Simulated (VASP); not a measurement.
**AgF in VASP: how settings move the PBEsol single point**

The PBEsol single point of AgF built on the zincblende prototype is repeated with altered inputs. Which of them can be trusted? This is a trial cell built on a prototype, not taken from a measured structure, and it needn't be the compound's ground state.

Program: VASP 6.6.1. PAW datasets, plane waves. Values at 0 K without nuclear motion; spin polarisation is off (in the reference), and the phase may be a hypothetical one.

## (1) The cell

The cell comes from an earlier relaxation with r2SCAN in another program. Some of the altered inputs switch spin polarisation on.

It is cubic, F-43m (No. 216); a = 5.348 Å in the conventional setting, 19.12 Å³ an atom. Near Ag stand 4 F at 2.32 Å; near F stand 4 Ag at 2.32 Å.

The structure in full:

```
CELL_PARAMETERS angstrom
0.00000 2.67418 2.67418
2.67418 0.00000 2.67418
2.67418 2.67418 0.00000
ATOMIC_POSITIONS crystal
Ag 0.00000 0.00000 0.00000
F 0.25000 0.25000 0.25000
```

## (2) Reference

INCAR

```
ENCUT = 520.000000
SIGMA = 0.020000
EDIFF = 1.00e-07
GGA = PS
PREC = Accurate
IBRION = -1
ISIF = 2
ISMEAR = -1
NBANDS = 16
NELM = 120
NSW = 0
LASPH = .TRUE.
LCHARG = .FALSE.
LWAVE = .FALSE.
LREAL = .FALSE.
```

KPOINTS

```
KPOINTS created by Atomic Simulation Environment
0
Gamma
8 8 8
0 0 0
```

POSCAR

```
Ag F
 1.0000000000000000
     0.0000000000000000    2.6741814788030553    2.6741814788030553
     2.6741814788030553    0.0000000000000000    2.6741814788030553
     2.6741814788030553    2.6741814788030553    0.0000000000000000
 Ag  F
   1   1
Cartesian
  0.0000000000000000 -0.0000000000000000  0.0000000000000000
  1.3370907394015277  1.3370907394015277  1.3370907394015277
```

A file KPOINTS_OPT adds named points for the levels; it doesn't enter the self-consistent loop.

Potentials: the recommended PBE PAW datasets, 18 valence electrons.

Command:

```console
> mpirun -np 1 vasp_std
```

The closing lines of the self-consistent loop in OSZICAR:

```text
DAV:  12    -0.672385037019E+01   -0.18991E-05   -0.87678E-06  1080   0.324E-02    0.660E-03
DAV:  13    -0.672385001644E+01    0.35375E-06   -0.10459E-06  1048   0.151E-02    0.861E-04
DAV:  14    -0.672385005487E+01   -0.38428E-07   -0.23556E-07  1056   0.418E-03
   1 F= -.67238501E+01 E0= -.67236841E+01  d E =-.331959E-03
```

Run time: 8.6 s. Hardware: 1 MPI rank of Intel Xeon 6975P-C, shared host; peak memory 0.16 GiB.

It gives: energy (σ→0) -6.7237 eV, pressure -0.95 GPa, gap on the mesh 0.00 eV.

## (3) Altered input 1

Edit INCAR of step 2 so:

```diff
@@ -15 +15,3 @@
 LREAL = .FALSE.
+ISPIN = 2
+MAGMOM = 0.5 0.5
```

KPOINTS is that of step 2.

POSCAR is that of step 2.

Command:

```console
> mpirun -np 1 vasp_std
```

Standard output, without the iteration lines:

```text
POSCAR found type information on POSCAR AgF
 POSCAR found :  2 types and       2 ions
 -----------------------------------------------------------------------------
|                                                                             |
|                                                                             |
|     You enforced a specific xc type in the INCAR file but a different       |
|     I HOPE YOU KNOW WHAT YOU ARE DOING!                                     |
|                                                                             |
 -----------------------------------------------------------------------------

 LDA part: xc-table for (Slater+PW92), standard interpolation
 POSCAR, INCAR and KPOINTS ok, starting setup
 FFT: planning ... GRIDC
 FFT: planning ... GRID_SOFT
 FFT: planning ... GRID
 WAVECAR not read
 entering main loop
```

OSZICAR:

```text
N       E                     dE             d eps       ncg     rms          rms(c)
DAV:   1     0.100042674551E+03    0.10004E+03   -0.89268E+03  1888   0.100E+03
DAV:   2    -0.448863303214E+01   -0.10453E+03   -0.96016E+02  2128   0.247E+02
DAV:   3    -0.735050514032E+01   -0.28619E+01   -0.28563E+01  2264   0.427E+01
DAV:   4    -0.736234504657E+01   -0.11840E-01   -0.11840E-01  2344   0.290E+00
DAV:   5    -0.736243462306E+01   -0.89576E-04   -0.89576E-04  2264   0.256E-01    0.724E+00
DAV:   6    -0.676153119184E+01    0.60090E+00   -0.20267E+00  2216   0.165E+01    0.425E+00
DAV:   7    -0.673701379168E+01    0.24517E-01   -0.16834E-01  1912   0.499E+00    0.256E+00
DAV:   8    -0.672453084901E+01    0.12483E-01   -0.70494E-02  1936   0.247E+00    0.830E-01
DAV:   9    -0.672375521646E+01    0.77563E-03   -0.38650E-03  1992   0.563E-01    0.242E-01
DAV:  10    -0.672364134341E+01    0.11387E-03   -0.52728E-04  2256   0.204E-01    0.611E-02
DAV:  11    -0.672381801425E+01   -0.17667E-03   -0.97005E-05  2072   0.731E-02    0.526E-02
DAV:  12    -0.672384826908E+01   -0.30255E-04   -0.36572E-05  2104   0.526E-02    0.884E-03
DAV:  13    -0.672384942791E+01   -0.11588E-05   -0.14568E-06  2288   0.104E-02    0.512E-03
DAV:  14    -0.672385005885E+01   -0.63094E-06   -0.68746E-07  2000   0.594E-03    0.393E-03
DAV:  15    -0.672385005460E+01    0.42473E-08   -0.12224E-07  2128   0.246E-03
   1 F= -.67238501E+01 E0= -.67236841E+01  d E =-.331968E-03  mag=     0.0000
```

From OUTCAR:

```text
k-points           NKPTS =     29   k-points in BZ     NKDIM =     29   number of bands    NBANDS=     16

   NELECT =      18.0000    total number of electrons

   dimension x,y,z NGX =    28 NGY =   28 NGZ =   28
   dimension x,y,z NGXF=    56 NGYF=   56 NGZF=   56

  energy-cutoff  :      520.00
  volume of cell :       38.25
      direct lattice vectors                 reciprocal lattice vectors
     0.000000000  2.674181479  2.674181479    -0.186973100  0.186973100  0.186973100
     2.674181479  0.000000000  2.674181479     0.186973100 -0.186973100  0.186973100
     2.674181479  2.674181479  0.000000000     0.186973100  0.186973100 -0.186973100

 k-points in reciprocal lattice and weights: KPOINTS created by Atomic Simulation Env
   0.00000000  0.00000000  0.00000000       0.002
   0.12500000  0.00000000  0.00000000       0.016
   0.25000000  0.00000000  0.00000000       0.016
   0.37500000  0.00000000  0.00000000       0.016
   0.50000000  0.00000000  0.00000000       0.008
   0.12500000  0.12500000  0.00000000       0.012
   0.25000000  0.12500000  0.00000000       0.047
   0.37500000  0.12500000  0.00000000       0.047
[... 21 more k-points ...]

 E-fermi :   1.1674

 k-point     1 :       0.0000    0.0000    0.0000
  band No.  band energies     occupation
      1     -20.7425      1.00000
      2      -3.2623      1.00000
      3      -3.2623      1.00000
      4      -3.2623      1.00000
      5      -0.2518      1.00000
      6      -0.2518      1.00000
      7       1.0476      0.99750
      8       1.1275      0.88008
      9       1.1275      0.88007
     10       1.1275      0.88007
     11      14.0512      0.00000
     12      14.0512      0.00000
     13      14.0512      0.00000
     14      18.3193      0.00000
     15      18.8262      0.00000
     16      18.8262      0.00000

 k-point     2 :       0.1250    0.0000    0.0000
  band No.  band energies     occupation
      1     -20.7342      1.00000
      2      -3.3118      1.00000
      3      -3.2318      1.00000
      4      -3.2318      1.00000
      5      -0.2624      1.00000
      6      -0.2624      1.00000
      7       0.8298      1.00000
      8       1.0964      0.97205
      9       1.0964      0.97205
     10       1.5960      0.00000
     11      12.5854      0.00000
     12      14.0538      0.00000
     13      14.0538      0.00000
     14      17.3968      0.00000
     15      18.5608      0.00000
     16      18.5608      0.00000

 k-point     3 :       0.2500    0.0000    0.0000
  band No.  band energies     occupation
      1     -20.7123      1.00000
      2      -3.3613      1.00000
      3      -3.1613      1.00000
      4      -3.1613      1.00000
      5      -0.2598      1.00000
      6      -0.2598      1.00000
      7       0.4053      1.00000
      8       0.9964      0.99981
      9       0.9964      0.99981
     10       2.6920      0.00000
     11      10.2255      0.00000
     12      13.9740      0.00000
     13      13.9740      0.00000
     14      16.5020      0.00000
     15      18.2855      0.00000
     16      18.2855      0.00000

[... the tables of k-points 4 to 29 left out ...]

  Total       -0.2259091     -0.2259091     -0.2259091      0.0000000      0.0000000      0.0000000
  in kB       -9.4632794     -9.4632794     -9.4632794      0.0000000      0.0000000      0.0000000
  external PRESSURE =      -9.4632794 kB  Pullay stress =       0.0000000 kB

 POSITION                                       TOTAL-FORCE (eV/Angst)
 -----------------------------------------------------------------------------------
      0.00000      0.00000      0.00000        -0.000000      0.000000      0.000000
      1.33709      1.33709      1.33709         0.000000     -0.000000     -0.000000
 -----------------------------------------------------------------------------------
    total drift:                                0.000000      0.000000      0.000000

  FREE ENERGIE OF THE ION-ELECTRON SYSTEM (eV)
  ---------------------------------------------------
  free  energy   TOTEN  =        -6.7238500546 eV

  energy  without entropy=       -6.7235180868  energy(sigma->0) =       -6.72368407
```

It took 16 s on 1 MPI rank of Intel Xeon 6975P-C, shared host; peak memory 0.18 GiB.

Changed: ISPIN = 2, MAGMOM = 0.5 0.5. VASP runs to the end. Against the reference the energy moves by less than 0.1 meV/atom. The run starts with moments and ends with 0.00 μB a cell: no net moment is left.

## (4) Altered input 2

INCAR

```
ENCUT = 520.000000
SIGMA = 0.020000
EDIFF = 1.00e-07
PREC = Accurate
IBRION = -1
ISIF = 2
ISMEAR = -1
NBANDS = 16
NSW = 0
LASPH = .TRUE.
LCHARG = .FALSE.
LWAVE = .FALSE.
LREAL = .FALSE.
METAGGA = SCAN
NELECT = 18.02
NELM = 79
```

KPOINTS is that of step 2.

POSCAR is that of step 2.

Command:

```console
> mpirun -np 1 vasp_std
```

Printed to the terminal (iteration lines stand in OSZICAR):

```text
POSCAR found type information on POSCAR AgF
 POSCAR found :  2 types and       2 ions
 -----------------------------------------------------------------------------
|                                                                             |
|                                                                             |
|     You enforced a specific xc type in the INCAR file but a different       |
|     I HOPE YOU KNOW WHAT YOU ARE DOING!                                     |
|                                                                             |
 -----------------------------------------------------------------------------

 LDA part: xc-table for (None), standard interpolation
 POSCAR, INCAR and KPOINTS ok, starting setup
 FFT: planning ... GRIDC
 FFT: planning ... GRID_SOFT
 FFT: planning ... GRID
 WAVECAR not read
 entering main loop
 the old and the new charge density differ
    0.569E+00
```

OSZICAR:

```text
N       E                     dE             d eps       ncg     rms          rms(c)
DAV:   1     0.687768846110E+02    0.68777E+02   -0.94508E+03   936   0.105E+03
DAV:   2    -0.402820576231E+02   -0.10906E+03   -0.10026E+03  1056   0.254E+02
DAV:   3    -0.432858828759E+02   -0.30038E+01   -0.29980E+01  1152   0.446E+01
DAV:   4    -0.432968688527E+02   -0.10986E-01   -0.10986E-01  1136   0.284E+00
DAV:   5    -0.432969599984E+02   -0.91146E-04   -0.91146E-04  1216   0.265E-01    0.569E+00
DAV:   6    -0.368040590701E+02    0.64929E+01   -0.50675E+00  1016   0.264E+01    0.669E+00
DAV:   7    -0.367420295088E+02    0.62030E-01   -0.45341E-01  1056   0.645E+00    0.354E+00
DAV:   8    -0.367282361314E+02    0.13793E-01   -0.72807E-02  1032   0.403E+00    0.100E+00
DAV:   9    -0.367286253734E+02   -0.38924E-03   -0.23687E-02  1088   0.148E+00    0.498E-01
DAV:  10    -0.367257950867E+02    0.28303E-02   -0.57564E-03   984   0.900E-01    0.149E-01
DAV:  11    -0.367251814811E+02    0.61361E-03   -0.17537E-03  1048   0.474E-01    0.101E-01
DAV:  12    -0.367253873809E+02   -0.20590E-03   -0.52723E-04  1016   0.220E-01    0.372E-02
DAV:  13    -0.367252585446E+02    0.12884E-03   -0.37249E-05  1088   0.670E-02    0.871E-03
DAV:  14    -0.367252733058E+02   -0.14761E-04   -0.19209E-06  1168   0.141E-02    0.400E-03
DAV:  15    -0.367252843454E+02   -0.11040E-04   -0.55953E-07  1072   0.783E-03    0.752E-04
DAV:  16    -0.367252863076E+02   -0.19621E-05   -0.23957E-08   576   0.155E-03    0.787E-04
DAV:  17    -0.367252854122E+02    0.89534E-06   -0.17549E-08   544   0.137E-03    0.136E-04
DAV:  18    -0.367252852904E+02    0.12187E-06   -0.44235E-09   512   0.647E-04    0.108E-04
DAV:  19    -0.367252853352E+02   -0.44886E-07   -0.16919E-10   504   0.115E-04
   1 F= -.36725285E+02 E0= -.36725065E+02  d E =-.441225E-03
```

OUTCAR, selected sections:

```text
k-points           NKPTS =     29   k-points in BZ     NKDIM =     29   number of bands    NBANDS=     16

   NELECT =      18.0200    total number of electrons

   dimension x,y,z NGX =    28 NGY =   28 NGZ =   28
   dimension x,y,z NGXF=    56 NGYF=   56 NGZF=   56

  energy-cutoff  :      520.00
  volume of cell :       38.25
      direct lattice vectors                 reciprocal lattice vectors
     0.000000000  2.674181479  2.674181479    -0.186973100  0.186973100  0.186973100
     2.674181479  0.000000000  2.674181479     0.186973100 -0.186973100  0.186973100
     2.674181479  2.674181479  0.000000000     0.186973100  0.186973100 -0.186973100

 k-points in reciprocal lattice and weights: KPOINTS created by Atomic Simulation Env
   0.00000000  0.00000000  0.00000000       0.002
   0.12500000  0.00000000  0.00000000       0.016
   0.25000000  0.00000000  0.00000000       0.016
   0.37500000  0.00000000  0.00000000       0.016
   0.50000000  0.00000000  0.00000000       0.008
   0.12500000  0.12500000  0.00000000       0.012
   0.25000000  0.12500000  0.00000000       0.047
   0.37500000  0.12500000  0.00000000       0.047
[... 21 more k-points ...]

 E-fermi :   1.5946

 k-point     1 :       0.0000    0.0000    0.0000
  band No.  band energies     occupation
      1     -22.4832      2.00000
      2      -3.6267      2.00000
      3      -3.6267      2.00000
      4      -3.6264      2.00000
      5      -0.4891      2.00000
      6      -0.4891      2.00000
      7       0.8529      2.00000
      8       0.8530      2.00000
      9       0.8531      2.00000
     10       1.0951      2.00000
     11      14.4596      0.00000
     12      14.4597      0.00000
     13      14.4597      0.00000
     14      18.1566      0.00000
     15      19.0620      0.00000
     16      19.0620      0.00000

 k-point     2 :       0.1250    0.0000    0.0000
  band No.  band energies     occupation
      1     -22.4761      2.00000
      2      -3.6692      2.00000
      3      -3.5965      2.00000
      4      -3.5961      2.00000
      5      -0.4999      2.00000
      6      -0.4998      2.00000
      7       0.6076      2.00000
      8       0.8223      2.00000
      9       0.8224      2.00000
     10       1.5935      1.02623
     11      12.8880      0.00000
     12      14.4636      0.00000
     13      14.4636      0.00000
     14      17.4924      0.00000
     15      18.8169      0.00000
     16      18.8170      0.00000

 k-point     3 :       0.2500    0.0000    0.0000
  band No.  band energies     occupation
      1     -22.4573      2.00000
      2      -3.7084      2.00000
      3      -3.5264      2.00000
      4      -3.5261      2.00000
      5      -0.4979      2.00000
      6      -0.4978      2.00000
      7       0.1627      2.00000
      8       0.7233      2.00000
      9       0.7235      2.00000
     10       2.7279      0.00000
     11      10.4447      0.00000
     12      14.3795      0.00000
     13      14.3795      0.00000
     14      16.6061      0.00000
     15      18.5840      0.00000
     16      18.5841      0.00000

[... the tables of k-points 4 to 29 left out ...]

  Total       -0.0641220     -0.0641220     -0.0641220     -0.0000000     -0.0000000      0.0000000
  in kB       -2.6860573     -2.6860573     -2.6860573     -0.0000000     -0.0000000      0.0000000
  external PRESSURE =      -2.6860573 kB  Pullay stress =       0.0000000 kB

 POSITION                                       TOTAL-FORCE (eV/Angst)
 -----------------------------------------------------------------------------------
      0.00000      0.00000      0.00000        -0.000000     -0.000000      0.000000
      1.33709      1.33709      1.33709         0.000000      0.000000     -0.000000
 -----------------------------------------------------------------------------------
    total drift:                               -0.000028     -0.000028     -0.000027

  FREE ENERGIE OF THE ION-ELECTRON SYSTEM (eV)
  ---------------------------------------------------
  free  energy   TOTEN  =       -36.7252853352 eV

  energy  without entropy=      -36.7248441099  energy(sigma->0) =      -36.72506472
```

Wall time 39 s (1 MPI rank of Intel Xeon 6975P-C, shared host); peak memory 0.17 GiB.

Changed: METAGGA = SCAN, NELECT = 18.02, NELM = 79. The run ends normally. Its total energy is on another scale than the reference's; the pressure goes from -1.0 to -0.3 GPa. The functional is now SCAN, on datasets made with PBE. The pressure of a charged cell depends on the background and is no physical response. The cell is charged, with a uniform background to balance it.

[end of part 1 of 2]
